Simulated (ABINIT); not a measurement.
A calculation with ABINIT 10.8.3 (patched build) of GaF (ASE script, structure from a P1 CIF):

Contents of run.py:

```python
import json, os
import numpy as np
from ase.units import GPa
from ase.calculators.abinit import Abinit, AbinitProfile
from ase.io import read

atoms = read('GaF.cif')

profile = AbinitProfile(command='abinit', pp_paths=[os.path.abspath('pseudos')])
params = dict(
    pps='pawxml', xc='PBE',
    ecut=625.8619,
    pawecutdg=1224.5124,
    pawxcdev=0,
    kptopt=1,
    ngkpt=[9, 9, 7],
    nshiftk=1,
    shiftk=[0.0, 0.0, 0.0],
    ixc=11,
    nband=14,
    occopt=3,
    tsmear=0.05,
    nstep=100,
    tolvrs=1e-09,
    prtwf=0,
    prtden=0,
)

atoms.calc = Abinit(profile=profile, directory='run', **params)
energy = atoms.get_potential_energy()
forces = atoms.get_forces()
stress = atoms.get_stress()
print(f'energy {energy:.6f} eV')
print('forces (eV/A)')
print(np.round(forces, 5))
print('stress (GPa, Voigt, tension positive)', np.round(stress / GPa, 4))
json.dump(dict(energy=energy, forces=forces.tolist(), stress=stress.tolist(), cell=atoms.cell.tolist(), frac=atoms.get_scaled_positions(wrap=False).tolist()), open('results.json', 'w'))
```

GaF.cif

```cif
data_GaF
_cell_length_a 2.88765510
_cell_length_b 2.88765510
_cell_length_c 3.91613090
_cell_angle_alpha 90.00000000
_cell_angle_beta 90.00000000
_cell_angle_gamma 90.00000000
_space_group_name_H-M_alt 'P1'
_space_group_name_Hall 'P 1'
_space_group_IT_number 1
loop_
_space_group_symop_operation_xyz
'x,y,z'
loop_
_atom_site_label
_atom_site_type_symbol
_atom_site_symmetry_multiplicity
_atom_site_Wyckoff_symbol
_atom_site_fract_x
_atom_site_fract_y
_atom_site_fract_z
_atom_site_occupancy
Ga1 Ga 1 a 0.0000000000 0.0000000000 0.0000000000 1
F1 F 1 a 0.5000000000 0.5000000000 0.5000000000 1
```

Potentials or basis: JTH PAW PBE v2.0.

Run with:

```console
$ python run.py
```

The cell was built by a generator and needn't be a form met in nature.

Problem. Write the same calculation in another form: native input, structure from a POSCAR.

Solution. As run:

Contents of run.abi:

```
# Pseudopotentials
pp_dirpath "./"
pseudos "Ga.GGA_PBE-JTH.xml, F.GGA_PBE-JTH.xml"

# Structure
structure "poscar:POSCAR"
natom 2

# Plane-wave basis
ecut 23.0
pawecutdg 45.0
pawxcdev 0

# k points
kptopt 1
ngkpt 9 9 7
nshiftk 1
shiftk 0.0 0.0 0.0

# Exchange and correlation
ixc 11

# Bands and occupations
nband 14
occopt 3
tsmear 0.00183747

# SCF cycle
nstep 100
tolvrs 1.0e-9

# Output
iomode 3
prtwf 0
prtden 0
prteig 0
prtebands 0
enunit 1
```

POSCAR

```
GaF
1.0
    2.8876551000      0.0000000000      0.0000000000
    0.0000000000      2.8876551000      0.0000000000
    0.0000000000      0.0000000000      3.9161309000
Ga F
1 1
Direct
    0.0000000000      0.0000000000      0.0000000000  Ga
    0.5000000000      0.5000000000      0.5000000000  F
```

Potentials or basis: JTH PAW PBE v2.0.

Run with:

```console
$ abinit run.abi > log 2>&1
```

Both were run:

|  | ASE script, structure from a P1 CIF | native input, structure from a POSCAR |
| --- | --- | --- |
| Pressure | -4.0 GPa | -4.0 GPa |
| Band gap on the k mesh | 0.32 eV, indirect (least direct gap 1.57 eV) | 0.32 eV, indirect (least direct gap 1.57 eV) |
| Valence electrons inside the program's atomic spheres | Ga 10.88; F 5.58 | Ga 10.88; F 5.58 |

Keys that steer only the numerical path or the files written may differ.

Caveat: an odd mesh through Γ misses points on the zone boundary, where band edges often lie.

Time and hardware: of two timed runs behind this (PBE single point; inputs of 2 atoms), the shorter took 19 s of wall time and the longer 20 s, on one thread of Arm Neoverse V2. The hosts were shared with other jobs.
